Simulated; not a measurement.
BeI2 built on the CdCl2 prototype was relaxed with 3 functionals, cell and atoms free, the symmetry of the start kept (meshes: PBE-D3(BJ) 8×8×8, r2SCAN+rVV10 8×8×8, PBE-D4 8×8×8). These are computed values for a spin-unpolarised cell that may be hypothetical; none is a measurement.

The PBE-D4 result:
```
CELL_PARAMETERS angstrom
1.89888 1.09632 6.62255
-1.89888 1.09632 6.62255
0.00000 -2.19264 6.62255
ATOMIC_POSITIONS crystal
Be 0.00000 0.00000 0.00000
I 0.25748 0.25748 0.25748
I 0.74252 0.74252 0.74252
```

It is trigonal, R-3m (No. 166); a = 3.798 Å, c = 19.868 Å in the conventional setting, 27.57 Å³ an atom. Around Be lie 6 I at 2.66 Å; around I lie 3 Be at 2.66 Å.

(1) How does the cell change with r2SCAN+rVV10?

(2) How does the cell change with PBE-D3(BJ)?

Results:

(1) a = 3.834 Å, c = 20.027 Å; the volume differs by +2.7 % from PBE-D4's. Be has 6 I at 2.68 Å; I has 3 Be at 2.68 Å.

(2) a = 3.794 Å, c = 19.827 Å; the volume differs by -0.4 % from PBE-D4's. Be is surrounded by 6 I at 2.66 Å; I is surrounded by 3 Be at 2.66 Å.

Wall-clock times with 3 atoms in the input: PBE band structure, 6.9 s; PBE-D4 relaxation, 14 s; PBE-D3(BJ) relaxation, 26 s; r2SCAN+rVV10 relaxation, 78 s. They ran on 2 threads of Arm Neoverse V1. Each time covers all that its run computed. The hosts were shared, so the times are rough. The program was a development build.
